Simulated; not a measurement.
Method: DFT PBE, scalar-relativistic, plane waves, PAW. All cells share a 420 eV cutoff and Γ-centred k meshes spaced about 0.3 Å⁻¹ or finer (0.25 for metals, 2π included). No spin polarisation.

Relaxed forms of SiBN2:

Cell 1.

```
Si B N
1.0
     2.69193    0.00000    0.00000
    -1.34597    2.33128    0.00000
     0.00000    0.00000   16.17283
Si B N
2 2 4
Direct
  0.00000 0.00000 0.07531
  0.00000 0.00000 0.92468
  0.33333 0.66667 0.37242
  0.66667 0.33333 0.62758
  0.66667 0.33333 0.37241
  0.33333 0.66667 0.62759
  0.33333 0.66667 0.11658
  0.66667 0.33333 0.88342
```

Cell 2.

```
Si B N
1.0
     5.33437    0.00000    0.00000
     0.00000    6.35883    0.00000
     0.00000    0.00000    4.70583
Si B N
4 4 8
Direct
  0.84780 0.15258 0.01072
  0.15220 0.84742 0.51072
  0.65220 0.65258 0.51072
  0.34780 0.34742 0.01072
  0.60552 0.28157 0.51521
  0.39448 0.71843 0.01521
  0.89448 0.78157 0.01521
  0.10552 0.21843 0.51521
  0.14671 0.76564 0.86326
  0.59248 0.23897 0.82580
  0.85329 0.23436 0.36326
  0.40752 0.76103 0.32580
  0.35329 0.26564 0.36326
  0.90752 0.73897 0.32580
  0.64671 0.73436 0.86326
  0.09248 0.26103 0.82580
```

Q: How do gap and energy differ between these forms?

A: Gaps on the mesh: 0.68 eV for cell 1, none for cell 2. Lowest in energy is cell 1; cell 2 lies 59 meV/atom higher. The lowest form also has the widest gap. Counting N atoms around B and Si (those within 1.25 times the shortest such distance or 1.15 times the sum of covalent radii, 1.27 where that leaves under three): cell 1 (P-3m1, 12.7 Å³/atom) has Si 3, B 3 and Si–Si pairs (shortest 2.44 Å); cell 2 (Pna2_1, 10.0 Å³/atom) has Si 3, B 3.

Gaps are read on each cell's k mesh and can be smaller between its points; Kohn–Sham gaps at this level usually fall short of measured ones, and a small gap can close altogether. No dispersion correction is applied, so the spacing and binding between layers, chains or molecules are poorly described (P-3m1), and this can change margins and order among such cells. Trial moments fell under 0.15 μB along the way in Pna2_1; another start might hold them. With atoms moved at random, cell 1 came back. Cell 2 had no clear such test and can be a saddle point. Some structure types and database cells were kept out of the candidates from the start, so a known form may be missing.

Wall-clock times, where recorded: PBE single point (2 runs, 16 atoms), 1.7 to 1.9 min each on one thread; PBE cell relaxation (2 runs, 8 to 16 atoms), 16 s to 8.1 min each on one thread; PBE phonon run, 6 min on 3 threads. They ran on Arm Neoverse V1. Launch command of the longest: `dft run input.yaml --threads 1 --pin off --max-ram 2560MiB --backend cpu --events-out ev --progress --plain --runs-dir out`. The times give a sense of scale, and aren't a controlled comparison. The hosts were shared, and the program was a development build.
